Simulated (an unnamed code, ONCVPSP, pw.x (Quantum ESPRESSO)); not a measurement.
## From atom to crystal: ONCV potential for Ra (Z = 88)

* Element: Ra (Z = 88)
* Generator: ONCVPSP 4.0.1.1 (patched build)
* Type: optimised norm-conserving Vanderbilt (ONCV)
* Functional: PBE
* Relativity: scalar-relativistic
* Frozen core: [Xe] 4f14 5d10
* Valence charge: 10
* Reference configuration: 6s2 6p6 7s2
* Partial waves: 6s+7s: rc 3.10 bohr, ncon 3, nbas 7, qcut 3.1 1/bohr, 2 projectors; 6p: rc 3.30 bohr, ncon 5, nbas 8, qcut 5 1/bohr, 1 projector; d scattering state at 0.33 Ha: rc 2.70 bohr, ncon 4, nbas 7, qcut 3.8 1/bohr, 2 projectors, debl 1.7 Ha; f scattering state at 0.28 Ha: rc 2.85 bohr, ncon 4, nbas 8, qcut 4 1/bohr, 1 projector
* Local potential: polynomial inside 1.95 bohr (lpopt 4, dvloc0 6 Ha)
* Core correction: Teter function, fcfact 5.5, rcfact 1.4

In the d channel the program set the typed energies aside and used 0.050, 1.750 Ha.

Atomic tests: cutoffs needed: 6.9 Ha and 8.9 Ha (the cutoffs (Ha) at which the residual kinetic energy of the hardest occupied pseudo-wave falls to 1 and 0.1 mHa per electron) The cutoffs count occupied waves only; projector 1 of the f channel, the hardest unoccupied one, needs 28 Ha at the loose tolerance.; ghost test: no bound ghost flagged; GHOST(+) flagged for d at 455.7 eV; largest excitation error: +27 meV (all-electron minus pseudo) for 6s2 6p6 7s0 7p1, out of 4 test configurations.

Crystal test: bcc Ra in pw.x 7.5, no spin, 9³ k-points, Fermi–Dirac smearing 0.01 Ry, cutoffs 50/200 Ry. The reference is all-electron LAPW (unnamed code) with the same functional, mesh and smearing; V0 and B0 come from Birch–Murnaghan fits to the pressures at five volumes. Errors are pseudo minus all-electron; Δ is the rms difference of the E(V) curves that follow from these fits, minima aligned, over ±6 % about the mean V0. Mesh and smearing are coarse, so the numbers serve the comparison and aren't converged zero-temperature values; the lattice is a test structure that the element need not adopt.

```csv
V (Å³/atom),P all-electron (GPa),P pseudo (GPa)
64.820,0.81,0.82
66.526,0.56,0.57
68.232,0.34,0.34
69.938,0.13,0.13
71.644,-0.05,-0.05
```

All-electron: a0 = 5.221 Å (V0 = 71.15 Å³/atom), B0 = 7.5 GPa.

Pseudopotential: mean pressure error (GPa): +0.00; a0 (Å): 5.221; a0 error (%): -0.01; B0 error (%): +0.9; Δ (meV/atom): 0.0.

**Question.** At the middle volume, how do free energy and pressure move when the wave cutoff is lowered (ecutrho kept at four times it)?

**Answer.**

```csv
cutoff (Ry),shift of F (meV/atom),shift of P (GPa)
22,+2.0,-0.03
30,+0.6,+0.00
40,+0.2,-0.00
```

The run at the middle volume (35 k-points, 7 iterations) took about 32 s on one core of a shared host (Neoverse-N1, 64 threads, 124 GiB, load 57).
